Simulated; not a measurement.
Computed with an electronic-structure code, DFT PBE, scalar-relativistic, plane waves, PAW. Settings: cutoff 420 eV, Γ-centred meshes spaced at most about 0.3 Å⁻¹, and about 0.25 Å⁻¹ or finer for metals (2π included), Gaussian smearing. No spin polarisation.

All energies are static (0 K, no zero-point motion).

Problem. Order these relaxed structures of LuSc₃F by energy, lowest first, with the energy over the lowest of them.
1. Space group Pm-3m (No. 221), cubic, a = 4.714 Å. Lu has 12 Sc at 3.33 Å; Sc is surrounded by 2 F at 2.36 Å, 4 Lu at 3.33 Å and 8 Sc at 3.33 Å; F is surrounded by 6 Sc at 2.36 Å.
2. Space group P6mm (No. 183), hexagonal, a = 6.376 Å, c = 4.103 Å. Lu has 2 F at 2.04–2.06 Å, 6 Sc at 3.37 Å and 2 Lu at 4.10 Å; Sc is surrounded by 4 Sc at 3.19 Å, 2 F at 3.33 Å and 2 Lu at 3.37 Å; around F lie 2 Lu at 2.04–2.06 Å and 6 Sc at 3.33 Å.

Solution. 1 (0 meV/atom), 2 (607 meV/atom). Forms: cell 1 antiperovskite type, Pm-3m; cell 2 P6mm. Counting Lu or Sc atoms around F (for each partner element, those within 1.25 times its shortest distance or 1.15 times the sum of covalent radii, where it is the nearest in units of that sum or under 1.3): cell 1 has F 6; cell 2 has F 2. Both come from invented guesses.

A magnetic state wasn't ruled out in cells without spin, among them Pm-3m, P6mm. Cells relaxed within their symmetry can be saddle points. Some structure types and database cells were kept out of the candidates from the start, so a known form may be missing.
